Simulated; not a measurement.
# CsBiF6, a known structure type with other elements, at an estimated volume

```xyz
8
Lattice="3.8360 2.2147 2.6161 -3.8360 2.2147 2.6161 0.0000 -4.4295 2.6161" Properties=species:S:1:pos:R:3 pbc="T T T"
Bi    0.0000    0.0000    0.0000
Cs    0.0000    0.0000    3.9241
F    -0.2800    2.8769    4.2066
F    -2.3515   -1.6810    4.2066
F     2.6315   -1.1960    4.2066
F     0.2800   -2.8770    3.6416
F     2.3515    1.6810    3.6416
F    -2.6315    1.1960    3.6416
```

Single point with PBE, no spin polarisation. Cutoff 420 eV, PAW datasets, 5×5×5 Γ-centred k mesh, fermi-dirac filling (width 0.1 eV). The cell carries a charge of -2 e on a uniform background.

Question: What do density and ELF say about some of the short contacts?

Answer: Bi–F at 1.88 Å: least valence density 1.05 e/Å³ and ELF 0.22 there. Cs–F at 2.90 Å: least valence density 0.13 e/Å³ and ELF 0.06 there, a closed-shell (ionic or weak) contact. These are pseudo-fields; inside the PAW spheres they differ from the all-electron ones.

Question: Give the Bader charges.

Answer: Bader charges in e: Cs +0.77, Bi +2.38, F -0.86. In the mean Bi gives up most and F takes most.

Question: Which atom feels the largest force, and which way?

Answer: The largest is on F3 (and as large on other atoms): 9.99 eV/Å, components (-1.47, -8.07, -5.70). It makes 178° with the line to a nearest neighbour, Bi1 at 1.88 Å, pointing away from it.

Question: What is the band gap?

Answer: The gap is 1.91 eV, indirect (the least direct gap found is 2.18 eV). A semilocal functional usually gives too small a gap.

Origin: a known structure type with other elements, at an estimated volume, so it need not be a known compound. Caveats: no spin-orbit coupling, which can shift this gap by tenths of an eV; atoms or cell far from equilibrium; charged cell with a uniform background; the mesh misses a band edge that the path finds.

The run behind this (8 atoms in its input) took 1.8 min on one thread (processor not recorded). The program was a development build.
